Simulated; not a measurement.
A crystal relaxed with r2SCAN in a plane-wave code has space group P1 (No. 1) and a = 4.670 Å, b = 4.741 Å, c = 5.067 Å, α = 82.9°, β = 89.3°, γ = 86.7°.

```
atom  site       x       y       z
  Ti    1a  0.4443  0.2573  0.2874
  Ti    1a  0.9635  0.7158  0.2159
  Ti    1a  0.5393  0.7267  0.7171
  Xx    1a  0.0149  0.2464  0.8283
   O    1a  0.7466  0.4406  0.0505
   O    1a  0.3053  0.5951  0.4016
   O    1a  0.2297  0.5281  0.9122
   O    1a  0.8124  0.4449  0.5738
   O    1a  0.2712  0.0880  0.6315
   O    1a  0.7898  0.9541  0.8782
   O    1a  0.7029  0.9418  0.3862
   O    1a  0.1801  0.0613  0.1172
```

With r2SCAN the valence top lies at Γ and the conduction bottom at Z, 2.79 eV higher; the smallest vertical gap, at Z, is 2.82 eV. The lowest empty level at T lies only 35 meV higher, so the place of the conduction bottom isn't settled. With HSE06 the valence top lies at Γ and the conduction bottom at Z, 3.96 eV higher; the smallest vertical gap, at Z, is 4.02 eV. Meshes: r2SCAN 6×6×6, HSE06 4×4×4. r2SCAN's ε∞ is a tensor with principal values 5.8, 6.2, 6.4.

**Question.** Which element is Xx?
A. Pb
B. Sn
C. Si
D. Ge

**Answer.** C. Xx is Si: a 12-atom cell of Ti3SiO8 built on monoclinic HfO2 (relaxed group P1). Ti has 6 O at 1.85–2.36 Å and 1 Ti at 3.03 Å; Ti has 7 O at 1.85–2.22 Å and 1 Ti at 3.03 Å; Ti has 7 O at 1.89–2.23 Å; Si has 6 O at 1.74–1.94 Å; O has 1 Si at 1.94 Å and 3 Ti at 1.97–2.23 Å; O has 3 Ti at 1.85–2.12 Å; O has 1 Si at 1.81 Å and 3 Ti at 1.96–2.36 Å; O has 1 Si at 1.75 Å and 2 Ti at 1.99–2.22 Å (further sites aren't listed).

The cell comes from a prototype generator: it can be a known phase or a hypothetical one. Spin polarisation is off.

The meshes of the hybrids are coarse, so their gaps aren't converged to the digits shown.

For a response run the program warns that the ground state's bands aren't all converged, so ε∞ carries an extra error.

Time and hardware: 7 timed runs behind this (inputs of 12 atoms) took 12 to 98 s of wall time each (median 67 s), on one NVIDIA H100 GPU, with 2 threads of AMD EPYC 7R13 (Zen 3). Among them: r2SCAN single point, 12 s; r2SCAN relaxation, 45 s; HSE06 single point, 96 s. Each time covers all that its run computed. The hosts were shared, so the times are rough. The program was a development build.
